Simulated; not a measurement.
The cell is ZrO2 on the sites of monoclinic HfO2 (relaxed group P2_1/c); cell and atoms were relaxed with r2SCAN. It is monoclinic, P2_1/c (No. 14); a = 5.154 Å, b = 5.226 Å, c = 5.331 Å, β = 99.4° in the conventional setting, 11.80 Å³ an atom. Around Zr lie 7 O at 2.05–2.27 Å; around O lie 4 Zr at 2.15–2.27 Å; around O lie 3 Zr at 2.05–2.16 Å.

```xyz
12
Lattice="5.1539 0.0000 0.0074 0.0000 5.2259 0.0000 -0.8788 0.0000 5.2579" Properties=species:S:1:pos:R:3 pbc="T T T"
Zr    0.7994    2.3928    3.7337
Zr    3.0362    5.0058    4.1606
Zr    3.4756    2.8331    1.5316
Zr    1.2389    0.2201    1.1047
O     1.4580    3.8814    5.1448
O     2.3776    1.2684    2.7494
O     2.8171    1.3446    0.1205
O     1.8974    3.9575    2.5159
O     0.0523    1.7401    1.8123
O     4.6622    4.3531    0.8241
O     4.2228    3.4858    3.4531
O    -0.3871    0.8729    4.4412
```

4 runs of a PAW code on this cell differ in the functional (and in the settings that go with it). Levels are in eV from each run's valence top; v1 is the last filled band, c1 the first empty one.

Run A, mean stress 0.0 GPa (compression positive):
```tsv
point	v5	v3	v1	c1	c2	c3
Γ	-0.81	-0.52	0.00	4.53	4.89	5.17
Z	-1.03	-0.82	-0.42	5.03	5.03	5.42
D	-0.90	-0.89	-0.64	4.87	4.87	5.03
```

Run B, mean stress -2.5 GPa (compression positive):
```tsv
point	v5	v3	v1	c1	c2	c3
Γ	-0.88	-0.55	0.00	5.61	6.02	6.30
Z	-1.10	-0.86	-0.46	6.14	6.14	6.57
D	-0.95	-0.94	-0.69	6.00	6.00	6.17
```

Run C, mean stress -2.4 GPa (compression positive):
```tsv
point	v5	v3	v1	c1	c2	c3
Γ	-0.89	-0.55	0.00	6.37	6.79	7.07
Z	-1.11	-0.87	-0.46	6.91	6.91	7.35
D	-0.95	-0.95	-0.69	6.77	6.77	6.93
```

Run D, mean stress +3.5 GPa (compression positive):
```tsv
point	v5	v3	v1	c1	c2	c3
Γ	-0.81	-0.50	0.00	4.04	4.37	4.68
Z	-1.01	-0.81	-0.40	4.54	4.54	4.91
D	-0.88	-0.87	-0.62	4.38	4.38	4.53
```

Q: Match the runs to PBE, r2SCAN, HSE06, PBE0.

A: A is r2SCAN, B is HSE06, C is PBE0, D is PBE. In order of the gap: PBE 3.66, r2SCAN 4.16, HSE06 5.21, PBE0 5.97 eV. The stress vanishes for r2SCAN, which relaxed the cell.

Calculated for a static, non-magnetic cell.

The program warns that its thresholds are loose for a hybrid's stress.

The meshes of the hybrids are coarse, so their gaps aren't converged to the digits shown.

Wall-clock times with 12 atoms in the input: r2SCAN single point, 47 s; PBE band structure, 49 s; r2SCAN relaxation, 75 s; PBE relaxation, 2 min; PBE0 single point, 2.5 min; HSE06 single point, 2.6 min. They ran on one NVIDIA H100 GPU, with 2 threads of AMD EPYC 7R13 (Zen 3). Each time covers all that its run computed. The hosts were shared, and the program was a development build.
